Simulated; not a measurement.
# Yb on a B site in LaB6, calculated

Computed with a plane-wave PAW code (scalar-relativistic, PAW set soft_2): PBE, collinear spin, 420 eV cutoff, k-mesh 4×4×4 shifted by half a step.

The relaxed host crystal (no gap at this level of theory):

```xyz
7
Lattice="4.1548 0.0000 0.0000 0.0000 4.1548 0.0000 0.0000 0.0000 4.1548" Properties=species:S:1:pos:R:3 pbc="T T T"
La    0.0000    0.0000    0.0000
B     0.8302    2.0774    2.0774
B     3.3246    2.0774    2.0774
B     2.0774    2.0774    0.8302
B     2.0774    2.0774    3.3246
B     2.0774    0.8302    2.0774
B     2.0774    3.3246    2.0774
```

Supercell of 28 atoms, rows of the matrix [[-1,1,1],[1,-1,1],[1,1,-1]] times the cell vectors; Yb on a B site at (0.200, 0.500, 0.500) in fractions of the cell above. Atoms are relaxed at the host's cell.

Question: How does the lattice relax around the defect?

Answer: Nearest atoms to the Yb atom: in the perfect crystal B 1.66 Å, B 1.76 Å, B 1.76 Å, B 1.76 Å, B 1.76 Å; relaxed B 1.91 Å, B 2.25 Å, B 2.25 Å, B 2.25 Å, B 2.25 Å.

| charge | moment of the cell (μB) | moment on Yb (μB) | 4f electrons on Yb | gap of the cell on the mesh (eV) |
| --- | --- | --- | --- | --- |
| 0 | 0.00 | 0.00 | 13.7 | 0.00 |

The moment on Yb matches Yb2+ (4f14) at charge 0.

Formation energy of the neutral defect: 11.32 eV, taking atoms from and to the elements' standard states (no corrections for gases), so it belongs to those chemical potentials alone.

Relaxed cell at charge 0:

```
LaB6 Yb_B charge 0
1.0
    -4.1548    4.1548    4.1548
     4.1548   -4.1548    4.1548
     4.1548    4.1548   -4.1548
La Yb B
4 1 23
Direct
  0.5000 0.5116 0.9900
  0.9784 0.9900 0.9900
  0.0216 0.5116 0.5116
  0.5000 0.9900 0.5116
  0.5000 0.3011 0.3011
  0.0000 0.8543 0.3543
  0.0000 0.3543 0.8543
  0.5000 0.8540 0.8540
  0.5000 0.6596 0.6596
  0.0000 0.1567 0.6567
  0.0000 0.6567 0.1567
  0.5000 0.0716 0.0716
  0.3463 0.3708 0.5245
  0.8500 0.8602 0.5102
  0.8551 0.3569 0.0017
  0.3358 0.8215 0.9857
  0.6537 0.6782 0.5245
  0.1500 0.1602 0.5102
  0.1449 0.6466 0.0017
  0.6642 0.1499 0.9857
  0.3463 0.5245 0.3708
  0.8551 0.0017 0.3569
  0.8500 0.5102 0.8602
  0.3358 0.9857 0.8215
  0.6537 0.5245 0.6782
  0.1449 0.0017 0.6466
  0.1500 0.5102 0.1602
  0.6642 0.9857 0.1499
```

Caveats: 4f shell without a U, which puts 4f levels too near the Fermi level; a moment set at the start was lost; open f or d shells may hold a state above the lowest; small supercell, so energies and levels can be off by tenths of an eV; the atoms kept the symmetry of the start, so a distorted state could lie lower.

Wall-clock times, where recorded: PBE cell relaxation (2 runs, 7 atoms), 1.7 to 2.5 s each; PBE single point (28 atoms), 2.4 s; PBE relaxation (28 atoms), 3.1 min. They ran on 8 threads of Arm Neoverse V1. Launch command: `dft run input.yaml --threads 8 --pin off --max-ram 14336MiB --backend cpu --events-out ev --progress --plain --runs-dir out`. Each time covers all that its run computed. The machines were shared, and the program was a development build.
